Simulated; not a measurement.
Orderings of SiSn₂ on the diamond lattice

These are results of DFT PBE, scalar-relativistic, plane waves, PAW, not measurements. All cells share a 420 eV cutoff and Γ-centred k meshes spaced about 0.3 Å⁻¹ or finer (0.25 for metals, 2π included). No spin polarisation.

All energies are static (0 K, no zero-point motion). Each row is a relaxed arrangement of Si and Sn on shared sites of the diamond type. The column n gives the unlike atoms among the 4 nearest shared sites, averaged over those sites; energies count from the lowest row.

| row | space group | source | atoms | n (of 4) | V (Å³/atom) | gap on mesh (eV) | ΔE (meV/atom) |
| --- | --- | --- | --- | --- | --- | --- | --- |
| 1 | P-3m1 (No. 164) | invented | 12 | 0.33 | 30.85 | 0 | 77 |
| 2 | Imma (No. 74) | invented | 6 | 1.33 | 30.36 | 0 | ? |
| 3 | P-3m1 (No. 164) | invented | 6 | 2.00 | 30.73 | 0 | 0 |

The cell of row 2:

```cif
data_structure
_symmetry_space_group_name_H-M 'P 1'
_symmetry_Int_Tables_number 1
_cell_length_a 7.6629
_cell_length_b 7.6629
_cell_length_c 7.6629
_cell_angle_alpha 146.895
_cell_angle_beta 59.909
_cell_angle_gamma 131.584
_cell_volume 182.18
loop_
_atom_site_label
_atom_site_type_symbol
_atom_site_fract_x
_atom_site_fract_y
_atom_site_fract_z
_atom_site_occupancy
Si1 Si 0.90445 0.15445 0.75000 1
Si2 Si 0.09555 0.84555 0.25000 1
Sn1 Sn 0.51154 0.10670 0.40484 1
Sn2 Sn 0.48846 0.89330 0.59516 1
Sn3 Sn 0.20187 0.10670 0.09516 1
Sn4 Sn 0.79813 0.89330 0.90484 1
```

Task: Take rows 1 and 3 to fix a model with nearest pairs alone, and estimate the missing value.

Result: The slope is (0 − 77)/(2.00 − 0.33) = -46.1 meV/atom for each unlike neighbour. At n = 1.33 that gives 77 + (-46.1) × (1.33 − 0.33) = 31 meV/atom. The computed value is 15 meV/atom, so the model is off by +16. Nearest pairs aren't enough here: farther pairs and the strain of relaxing around atoms of unlike size count too.

The zero gap of P-3m1 at 30.9 Å³/atom, Imma, P-3m1 at 30.7 Å³/atom may come from the functional, which often closes small gaps, or the cell may be a true semimetal. Only small cells were tried. Some types were kept out of the candidates beforehand, so the set may lack a known form.

Energy falls as unlike neighbours become more numerous across all three arrangements, but not linearly: the Imma cell, at 15 meV/atom, already has most of the gain. Volume doesn't follow the same order, since this intermediate cell is the densest.

Si and Sn are isovalent and close in electronegativity, so charge transfer should add little to the preference for mixed neighbours. The main cause is probably size mismatch. Where like atoms cluster within one coherent lattice, Si-rich regions are stretched and Sn-rich regions compressed, whereas intermixing lets short and long bonds accommodate each other locally. Such relaxation depends on how whole groups of atoms are arranged, which would explain why a count of nearest pairs fails, though a single test point can't separate strain from chemical interactions between farther pairs.

The preference for unlike neighbours doesn't conflict with the well-known tendency of Si and Sn to separate, because separated bulk phases escape the coherency strain; the energies here rank orderings only and say nothing about stability against the elements.

Wall-clock times, where recorded: PBE cell relaxation (12 runs, 3 to 12 atoms), 12 s to 5.1 min each on one thread; PBE phonon run, 9.5 min on 3 threads. They ran on Intel Xeon Platinum 8488C (Sapphire Rapids). Launch command of the longest: `dft run input.yaml --threads 3 --pin off --max-ram 7680MiB --backend cpu --events-out ev --progress --plain --runs-dir out`. This isn't a like-for-like benchmark. The hosts were shared, so the times are rough. The program was a development build.
